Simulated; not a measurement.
Method: DFT PBE, scalar-relativistic, plane waves, PAW, and for the lanthanide a 4f-in-core norm-conserving potential. All cells share a 660 eV cutoff and Γ-centred k meshes spaced about 0.3 Å⁻¹ or finer (0.25 for metals, 2π included). No spin polarisation.

All energies are static (0 K, no zero-point motion).

Compare these two cells of NdZrS₂, each relaxed at this level.

A.

```
Nd Zr S
1.0
    -2.75728    2.75728    5.46865
     2.75728   -2.75728    5.46865
     2.75728    2.75728   -5.46865
Nd Zr S
2 2 4
Direct
  0.50000 0.50000 0.00000
  0.25000 0.75000 0.50000
  0.00000 0.00000 0.00000
  0.75000 0.25000 0.50000
  0.75976 0.75976 0.00000
  0.24024 0.24024 0.00000
  0.99024 0.49024 0.50000
  0.50976 0.00976 0.50000
```

B.

```
Nd Zr S
1.0
     1.89316    1.09302    6.71419
    -1.89316    1.09302    6.71419
     0.00000   -2.18604    6.71419
Nd Zr S
1 1 2
Direct
  0.65117 0.65117 0.65117
  0.82763 0.82763 0.82763
  0.41571 0.41571 0.41571
  0.23083 0.23083 0.23083
```

Question: Which would you expect to be lower, and how large is the difference?

Answer: B is lower, by 39 meV/atom. A has Nd and Zr ordered on rock salt sites, space group I4_1/amd (No. 141), 20.8 Å³/atom and no gap on its mesh; B has space group R3m (No. 160), 20.8 Å³/atom and no gap. Counting S atoms around Nd and Zr (those within 1.25 times the shortest such distance or 1.15 times the sum of covalent radii, 1.27 where that leaves under three), A and B both have Nd 6, Zr 6. Both come from trial cells of a structure search, whose lowest cell (P-6m2, 20.8 Å³/atom) lies 26 meV/atom below the lower of the two.

In R3m an odd number of valence electrons (the lanthanide is held trivalent, its 4f shell in the core) allows no gap without spin; another valence of the lanthanide, a larger cell or a magnetic state could open one. Trial moments fell under 0.15 μB along the way in I4_1/amd and R3m; another start might hold them. Cells relaxed within their symmetry can be saddle points. Some structure types and database cells were kept out of the candidates from the start, so a known form may be missing.

The lanthanide is trivalent by construction, without f bands, f moments or other valences.

Wall-clock times with 4 to 8 atoms in the input, where recorded: PBE single point (2 runs), 58 to 69 s each; PBE cell relaxation (3 runs), 2.5 to 6.6 min each. They ran on one thread of Arm Neoverse V1. Launch command: `dft run input.yaml --threads 1 --pin off --max-ram 2816MiB --backend cpu --events-out ev --progress --plain --runs-dir out`. The times give a sense of scale, and aren't a controlled comparison. The hosts were shared with other jobs. The program was a development build.
